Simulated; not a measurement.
## Re2Pb: rattling a relaxed structure

The calculation used an electronic-structure code, DFT PBE, scalar-relativistic, plane waves, PAW. Settings: cutoff 420 eV, Γ-centred mesh 8×8×8 on the computed 6-atom cell, Gaussian smearing of 0.10 eV; no spin polarisation.

The cell below (6 atoms, Fd-3m (No. 227)) is relaxed within its symmetry. It is a trial structure, and others of Re2Pb can lie lower.

```yaml
crystal:
  lattice:
    - [0.00000, 3.83729, 3.83729]
    - [3.83729, 0.00000, 3.83729]
    - [3.83729, 3.83729, 0.00000]
  atoms:
    - { symbol: Re, position: [0.12500, 0.12500, 0.12500] }
    - { symbol: Re, position: [0.62500, 0.12500, 0.12500] }
    - { symbol: Re, position: [0.12500, 0.12500, 0.62500] }
    - { symbol: Re, position: [0.12500, 0.62500, 0.12500] }
    - { symbol: Pb, position: [0.50000, 0.50000, 0.50000] }
    - { symbol: Pb, position: [0.75000, 0.75000, 0.75000] }
```

For the test it was strained at random by about 1.5 %, the atoms were moved at random (σ = 0.10 Å), and all was relaxed without symmetry on a coarse k mesh with 0.1 eV smearing.

For metals, differences of a few meV/atom aren't resolved. Spin–orbit coupling is left out.

Problem. Is the structure stable against such a distortion?

Solution. It returns to Fd-3m (No. 227), within 1 meV/atom of the start's energy. No instability shows in this cell, though one random start can't exclude a very soft mode.

Cost: 3 runs of about 3.3 core-minutes in all, on Intel Xeon 6975P-C (Granite Rapids) (shared hosts).